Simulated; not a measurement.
**GdB2: a relaxation**

This session takes GdB2 and sets out to find the bulk's equilibrium cell.

Program: an electronic-structure code. Level of theory: DFT PBE+U, scalar-relativistic, plane waves, PAW. These are calculated values, not measurements.

It takes space group P6/mmm (No. 191, hexagonal). Conventional cell: a = 3.418 Å, b = 3.418 Å, c = 3.701 Å, α = 90.00°, β = 90.00°, γ = 120.00°. Gd (site symmetry 6/mmm) has 12 B at 2.71 Å as nearest neighbours. B (site symmetry -6m2) is surrounded by 3 B at 1.97 Å and 6 Gd at 2.71 Å.

As a file:

```cif
data_structure
_symmetry_space_group_name_H-M 'P6/mmm'
_symmetry_Int_Tables_number 191
_cell_length_a 3.4185
_cell_length_b 3.4185
_cell_length_c 3.7014
_cell_angle_alpha 90.000
_cell_angle_beta 90.000
_cell_angle_gamma 120.000
_cell_volume 37.46
loop_
_atom_site_label
_atom_site_type_symbol
_atom_site_symmetry_multiplicity
_atom_site_Wyckoff_symbol
_atom_site_fract_x
_atom_site_fract_y
_atom_site_fract_z
_atom_site_occupancy
Gd1 Gd 1 a 0.00000 0.00000 0.00000 1
B1 B 2 d 0.33333 0.66667 0.50000 1
```

The structure above is the start of the run; the results belong to its end.

| quantity | value |
| --- | --- |
| bulk: relaxed cell | a = 3.309 Å, b = 3.309 Å, c = 3.959 Å, α = 90.00°, β = 90.00°, γ = 120.00° |
| bulk: space group (0.01 Å) | P6/mmm (No. 191) |
| bulk: volume | 12.51 Å³/atom |
| bulk: total moment | 7.33 μB/cell |

**Reading.** The bulk's volume hardly moved (+0.2 %). The shape changed too: the edges of the input's cell moved by -3.2, -3.2, +7.0 %. The magnetic state reached may not be the lowest one. Spin-orbit coupling is left out for Gd.

Q: Write the input and the launch command of the relaxation that these results rest on.

A: The one used for the relaxation. It is one of several that fit.

input.yaml

```yaml
crystal:
  lattice:
    - [3.4184504799, 0.0, 0.0]
    - [-1.7092252399, 2.9604649571, 0.0]
    - [0.0, 0.0, 3.7013684946]
  atoms:
    - { symbol: Gd, position: [0.0, 0.0, 0.0], spin: 7.76 }
    - { symbol: B, position: [0.3333333333, 0.6666666667, 0.5] }
    - { symbol: B, position: [0.6666666667, 0.3333333333, 0.5] }
basis:
  ecutwfc: 420
kpoints:
  mp_grid: { grid: [15, 15, 12] }
hamiltonian:
  xc: pbe
  hubbard: { sites: [{ species: Gd, l: f, u_eff: 6.0 }] }
scf:
  occupations: { method: gaussian, width: 0.1 }
  lower_state_search: "off"
output:
  forces: true
  stress: true
  eigenvalues: true
  populations: true
  write_density: true
  write_potential: true
  elf: true
  volumetric_format: npy
magnetization:
  spin_polarized: true
relax:
  adjacent_minimum: "off"
  f_tol: 0.005
  max_steps: 80
  cell: { stress_tol: 0.05 }
checkpoint:
  read: start.run
  write: ck
  compress: false
  write_wavefunctions: false
  write_every: 100000
```

Command:

```console
dft run input.yaml --threads 4 --pin off --max-ram 10240MiB --backend cpu --events-out ev --progress --plain --runs-dir out
```

Wall-clock times with 3 atoms in the input: PBE+U single point, 1.5 s; PBE+U cell relaxation, 38 s. They ran on 4 threads of Arm Neoverse V2. This isn't a like-for-like benchmark. The hosts were shared, and the program was a development build.
